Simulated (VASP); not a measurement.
# Bi2Se3 in VASP: relaxation of the atoms with PBE+D3(BJ)

Aim: the relaxation of the atoms of Bi2Se3 with PBE+D3(BJ).

Everything below comes from runs of VASP 6.6.1. Logs are shortened: lines on timing, memory, paths and dates and some standing lists are left out, and cuts for length are marked.

## 1. The structure

The cell holds a slab with vacuum, 5 atoms: a = 4.258 Å, b = 4.258 Å, c = 27.935 Å, α = 90.00°, β = 90.00°, γ = 120.00°.

The cell was built by a generator and needn't be a form met in nature.

## 2. Relaxation of the atoms, PBE+D3(BJ)

The input, INCAR:

```
SYSTEM = Bi2Se3
ALGO = Normal
DIPOL = 0.5 0.5 0.500
EDIFF = 1E-7
EDIFFG = -0.02
ENCUT = 520
GGA = PE
IBRION = 2
IDIPOL = 3
ISIF = 2
ISMEAR = 0
IVDW = 12
KPAR = 2
LASPH = .True.
LCHARG = .False.
LDIPOL = .True.
LREAL = .False.
LWAVE = .False.
NELM = 120
NSW = 90
PREC = Accurate
SIGMA = 0.04
```

The input, KPOINTS:

```
k-points
0
Gamma
  9 9 1
  0 0 0
```

The input, POSCAR:

```
Bi2Se3
1.0
    3.6878305700      2.1291700200      0.0000000000
   -3.6878305700      2.1291700200      0.0000000000
    0.0000000000      0.0000000000     27.9347905100
Se Bi
3 2
Direct
    1.0000000000      0.6666660000      0.3743502300
    0.3333330000      0.3333330000      0.5000000000
    0.6666660000      1.0000000000      0.6256497700
    0.6666660000      1.0000000000      0.4309105300
    1.0000000000      0.6666660000      0.5690894700
```

Potentials or basis: VASP PAW PBE potentials, release 64 (Se, Bi_d).

Command:

```bash
$ cat potpaw_PBE.64/Se/POTCAR potpaw_PBE.64/Bi_d/POTCAR > POTCAR
$ mpirun -np 2 vasp_std > vasp.out
```

OUTCAR:

```text
SYSTEM = Bi2Se3
   EDIFF = 1E-7
   EDIFFG = -0.02
   ENCUT = 520
   GGA = PE
   IBRION = 2
   ISIF = 2
   ISMEAR = 0
   IVDW = 12
   LASPH = .True.
   LREAL = .False.
   NELM = 120
   NSW = 90
   PREC = Accurate
 IVDW          = 12

 ion  position               nearest neighbor table
   1  0.000  0.667  0.374-   4 2.92   4 2.92   4 2.92
   2  0.333  0.333  0.500-   4 3.13   5 3.13   5 3.13   4 3.13   5 3.13   4 3.13
   3  0.667  0.000  0.626-   5 2.92   5 2.92   5 2.92
   4  0.667  0.000  0.431-   1 2.92   1 2.92   1 2.92   2 3.13   2 3.13   2 3.13
   5  0.000  0.667  0.569-   3 2.92   3 2.92   3 2.92   2 3.13   2 3.13   2 3.13

  LATTYP: Found a hexagonal cell.
 ALAT       =     4.2583399685
 C/A-ratio  =     6.5600188611

  Lattice vectors:

 A1 = (   3.6878305700,   2.1291700200,   0.0000000000)
 A2 = (  -3.6878305700,   2.1291700200,   0.0000000000)
 A3 = (   0.0000000000,   0.0000000000,  27.9347905100)

Analysis of symmetry for initial positions (statically):
=====================================================================
 Subroutine PRICEL returns:
 Original cell was already a primitive cell.

 Routine SETGRP: Setting up the symmetry group for a
 hexagonal supercell.

 Subroutine GETGRP returns: Found 12 space group operations
 (whereof  2 operations were pure point group operations)
 out of a pool of 24 trial point group operations.

The static configuration has the point symmetry C_2 .
 The point group associated with its full space group is D_3d.

Analysis of symmetry for dynamics (positions and initial velocities):
=====================================================================
 Subroutine PRICEL returns:
 Original cell was already a primitive cell.

 Routine SETGRP: Setting up the symmetry group for a
 hexagonal supercell.

 Subroutine GETGRP returns: Found 12 space group operations
 (whereof  2 operations were pure point group operations)
 out of a pool of 24 trial point group operations.

The dynamic configuration has the point symmetry C_2 .
 The point group associated with its full space group is D_3d.

 Subroutine INISYM returns: Found 12 space group operations
 (whereof  2 operations are pure point group operations),
 and found     1 'primitive' translations

----------------------------------------------------------------------------------------

                                     Primitive cell

  volume of cell :     438.6890

  direct lattice vectors                    reciprocal lattice vectors
     3.687830570  2.129170020  0.000000000     0.135581066  0.234833290  0.000000000
    -3.687830570  2.129170020  0.000000000    -0.135581066  0.234833290  0.000000000
     0.000000000  0.000000000 27.934790510     0.000000000  0.000000000  0.035797655

  length of vectors
     4.258339968  4.258339968 27.934790510     0.271162127  0.271162127  0.035797655

  position of ions in fractional coordinates (direct lattice)
     1.000000000  0.666666000  0.374350230
     0.333333000  0.333333000  0.500000000
     0.666666000  1.000000000  0.625649770
     0.666666000  1.000000000  0.430910530
     1.000000000  0.666666000  0.569089470

  ion indices of the primitive-cell ions
   primitive index   ion index
                 1           1
                 2           2
                 3           3
                 4           4
                 5           5

----------------------------------------------------------------------------------------

 KPOINTS: k-points

Automatic generation of k-mesh.
 Grid dimensions read from file:
 generate k-points for:    9    9    1

 Generating k-lattice:

  Cartesian coordinates                     Fractional coordinates (reciprocal lattice)
     0.015064563  0.026092588  0.000000000     0.111111111 -0.000000000  0.000000000
    -0.015064563  0.026092588  0.000000000    -0.000000000  0.111111111  0.000000000
     0.000000000  0.000000000  0.035797655     0.000000000  0.000000000  1.000000000

  Length of vectors
     0.030129125  0.030129125  0.035797655

  Shift w.r.t. Gamma in fractional coordinates (k-lattice)
     0.000000000  0.000000000  0.000000000

 Subroutine IBZKPT returns following result:
 ===========================================

 Found     12 irreducible k-points:

 Following reciprocal coordinates:
            Coordinates               Weight
  0.000000  0.000000  0.000000      1.000000
  0.111111  0.000000  0.000000      6.000000
  0.222222  0.000000  0.000000      6.000000
  0.333333  0.000000  0.000000      6.000000
  0.444444  0.000000  0.000000      6.000000
  0.111111  0.111111  0.000000      6.000000
  0.222222  0.111111  0.000000     12.000000
  0.333333  0.111111  0.000000     12.000000
  0.444444  0.111111  0.000000      6.000000
  0.222222  0.222222  0.000000      6.000000
  0.333333  0.222222  0.000000     12.000000
  0.333333  0.333333  0.000000      2.000000
   k-points           NKPTS =     12   k-points in BZ     NKDIM =     12   number of bands    NBANDS=     28
   number of dos      NEDOS =    301   number of ions     NIONS =      5
   total plane-waves  NPLWV = 215040
   dimension x,y,z NGX =    32 NGY =   32 NGZ =  210
   dimension x,y,z NGXF=    64 NGYF=   64 NGZF=  420
   ions per type =               3   2
   NGX,Y,Z   is equivalent  to a cutoff of  12.49, 12.49, 12.50 a.u.
   NGXF,Y,Z  is equivalent  to a cutoff of  24.99, 24.99, 25.00 a.u.
 SYSTEM =  Bi2Se3
   PREC   = accura    normal or accurate (medium, high low for compatibility)
   ISTART =      0    job   : 0-new  1-cont  2-samecut
   ICHARG =      2    charge: 1-file 2-atom 10-const
   ISPIN  =      1    spin polarized calculation?
   LNONCOLLINEAR =      F non collinear calculations
   LSORBIT =      F    spin-orbit coupling
   LASPH  =      T    aspherical Exc in radial PAW
   ENCUT  =  520.0 eV  38.22 Ry    6.18 a.u.   7.92  7.92 51.94*2*pi/ulx,y,z
   NELM   =    120;   NELMIN=  2; NELMDL= -5     # of ELM steps
   EDIFF  = 0.1E-06   stopping-criterion for ELM
   LREAL  =      F    real-space projection
   EDIFFG = -.2E-01   stopping-criterion for IOM
   NSW    =     90    number of steps for IOM
   IBRION =      2    ionic relax: 0-MD 1-quasi-New 2-CG
   NFREE  =      1    steps in history (QN), initial steepest desc. (CG)
   ISIF   =      2    stress and relaxation
   ISYM   =      2    0-nonsym 1-usesym 2-fastsym
   POTIM  = 0.5000    time-step for ionic-motion
   TEBEG  =    0.0;   TEEND  =   0.0 temperature during run
   PSTRESS=    0.0 pullay stress
   NELECT =      48.0000    total number of electrons
   NUPDOWN=      -1.0000    fix difference up-down
   EMIN   =  10.00;   EMAX   =-10.00  energy-range for DOS
   EFERMI =   0.00;   METHOD = LEGACY
   ISMEAR =     0;   SIGMA  =   0.04  broadening in eV -4-tet -1-fermi 0-gaus
   EFERMI_NEDOS =   21; number of points for ismear=-14 and -15
   IALGO  =     38    algorithm
   IMIX   =      4    mixing-type and parameters
     AMIX     =   0.40;   BMIX     =  1.00
     AMIX_MAG =   1.60;   BMIX_MAG =  1.00
  volume/ion in A,a.u.               =      87.74       592.08
  Fermi-wavevector in a.u.,A,eV,Ry     =   0.783014  1.479682  8.341886  0.613111
  Thomas-Fermi vector in A             =   1.886856
   LORBIT       =      0    0 simple, 1 ext, 2 COOP (PROOUT), +10 PAW based schemes
   GGA     = PE    functional components
   LHFCALC =     F    Hartree Fock is set to
   AEXX    =    0.0000 exact exchange contribution
   IVDW    =    12    specifies the selected vdW correction
   LEPSILON=     F    determine dielectric tensor
   LRPA    =     F    only Hartree local field effects (RPA)
 conjugate gradient relaxation of ions
 non-spin polarized calculation
 Gauss-broadening in eV      SIGMA  =   0.04
  energy-cutoff  :      520.00
  volume of cell :      438.69
 maximum number of plane-waves:     11880
 NGX is ok and might be reduce to    32
   NGX = 15   NGY = 15   NGZ =103

--------------------------------------- Ionic step        1  -------------------------------------------

 number of electron      48.0000007 magnetization

 Free energy of the ion-electron system (eV)
  ---------------------------------------------------
  ext. energy  EPLUGINS =         0.00000000
  ---------------------------------------------------
  free energy    TOTEN  =       -20.18357538 eV

  energy without entropy =      -20.18357538  energy(sigma->0) =      -20.18357538

------------------------ aborting loop because EDIFF is reached ----------------------------------------

 Edisp (eV)   -1.49301

 E8    (eV) :    -0.7038

  FORCE on cell =-STRESS in cart. coord.  units (eV):
  Direction    XX          YY          ZZ          XY          YZ          ZX
  --------------------------------------------------------------------------------------
  -------------------------------------------------------------------------------------
  Total      -3.62843    -3.62843    -2.18316     0.00000    -0.00000     0.00000
  in kB     -13.25175   -13.25175    -7.97331     0.00000    -0.00000     0.00000
  external pressure =      -11.49 kB  Pullay stress =        0.00 kB
[... 153 lines left out ...]
  energy  without entropy=      -21.7006721163  energy(sigma->0) =      -21.70067212

--------------------------------------- Ionic step        5  -------------------------------------------

 number of electron      48.0000003 magnetization

 dipolmoment           0.000000      0.000000      0.000000 electrons x Angstroem

------------------------ aborting loop because EDIFF is reached ----------------------------------------

 Edisp (eV)   -1.51091

 E8    (eV) :    -0.7125

  FORCE on cell =-STRESS in cart. coord.  units (eV):
  Direction    XX          YY          ZZ          XY          YZ          ZX
  --------------------------------------------------------------------------------------
  -------------------------------------------------------------------------------------
  Total      -2.71059    -2.71059    -0.64665    -0.00000    -0.00000    -0.00000
  in kB      -9.89961    -9.89961    -2.36168    -0.00000    -0.00000    -0.00000
  external pressure =       -7.39 kB  Pullay stress =        0.00 kB
[... 67 lines left out ...]
  energy  without entropy=      -21.7123110844  energy(sigma->0) =      -21.71231108

--------------------------------------- Ionic step        7  -------------------------------------------

 number of electron      47.9999995 magnetization

 dipolmoment           0.000000      0.000000     -0.000000 electrons x Angstroem

 Free energy of the ion-electron system (eV)
  ---------------------------------------------------
  ext. energy  EPLUGINS =         0.00000000
  ---------------------------------------------------
  free energy    TOTEN  =       -20.19173781 eV

  energy without entropy =      -20.19173781  energy(sigma->0) =      -20.19173781

 E-fermi :  -2.5283     XC(G=0):  -3.5218

 val. band max:       -2.7183085683   @ k =   0.2222   0.0000   0.0000
 cond. band min:      -2.0654813694   @ k =   0.0000   0.0000   0.0000
 fundamental gap:      0.6528271989
 Fermi energy:        -2.5282567817

 k-point     1 :       0.0000    0.0000    0.0000
  band No.  band energies     occupation
      1     -25.2421      2.00000
      2     -25.2402      2.00000
      3     -25.2365      2.00000
      4     -25.2365      2.00000
      5     -25.2342      2.00000
      6     -25.2342      2.00000
[... 361 lines left out ...]
     27       0.4403      0.00000
     28       1.8719      0.00000

------------------------ aborting loop because EDIFF is reached ----------------------------------------

 vacuum level on the upper side and lower side of the slab       (xc-potential included)        -0.112        -0.112

 Edisp (eV)   -1.52267

 E8    (eV) :    -0.7183

  FORCE on cell =-STRESS in cart. coord.  units (eV):
  Direction    XX          YY          ZZ          XY          YZ          ZX
  --------------------------------------------------------------------------------------
  -------------------------------------------------------------------------------------
  Total      -2.41164    -2.41164    -0.04105     0.00000    -0.00000     0.00000
  in kB      -8.80779    -8.80779    -0.14994     0.00000    -0.00000     0.00000
  external pressure =       -5.92 kB  Pullay stress =        0.00 kB
[... 20 lines left out ...]
  FREE ENERGIE OF THE ION-ELECTRON SYSTEM (eV)
  ---------------------------------------------------
  free  energy   TOTEN  =       -21.7144073153 eV

  energy  without entropy=      -21.7144073153  energy(sigma->0) =      -21.71440732

 reached required accuracy - stopping structural energy minimisation

 vacuum level on the upper side and lower side of the slab         3.265         3.265
```

Run time: 16 min. Hardware: 2 MPI ranks of Intel Xeon Platinum 8488C (Sapphire Rapids), shared host; peak memory 0.6 GiB.

Results:

| Property | Result |
| --- | --- |
| Free energy | -21.7144 eV |
| Energy gained by relaxing | 7.6 meV/atom |
| Ionic steps | 7 |
| Largest force after relaxing | 0.004 eV/Å |
| Band gap on the k mesh | 0.65 eV, indirect (least direct gap 1.12 eV) |
| Dispersion energy per atom | -0.305 eV |

Forces in eV/Å, atoms in the order of the input:
```
Se   0.000  0.000 -0.001
Se   0.000  0.000  0.000
Se   0.000  0.000  0.001
Bi   0.000  0.000  0.004
Bi   0.000  0.000 -0.004
```

The path:
```
step  energy change (eV)  largest force (eV/Å)  pressure (GPa)
   1              0.0000                0.4092           -1.15
   2             -0.0147                0.2471           -1.03
   3             -0.0196                0.1859           -0.90
   4             -0.0241                0.1620           -0.86
   5             -0.0338                0.0882           -0.74
   6             -0.0357                0.0637           -0.48
   7             -0.0378                0.0039           -0.59
```

Final structure:
```yaml
crystal:
  lattice:
    - [3.68783, 2.12917, 0.00000]
    - [-3.68783, 2.12917, 0.00000]
    - [0.00000, 0.00000, 27.93479]
  atoms:
    - { symbol: Se, position: [0.00000, 0.66667, 0.37837] }
    - { symbol: Se, position: [0.33333, 0.33333, 0.50000] }
    - { symbol: Se, position: [0.66667, 0.00000, 0.62163] }
    - { symbol: Bi, position: [0.66667, 0.00000, 0.43252] }
    - { symbol: Bi, position: [0.00000, 0.66667, 0.56748] }
```

Caveat: spin-orbit coupling is left out, which as a rule narrows the gap of such compounds by several tenths of an eV.
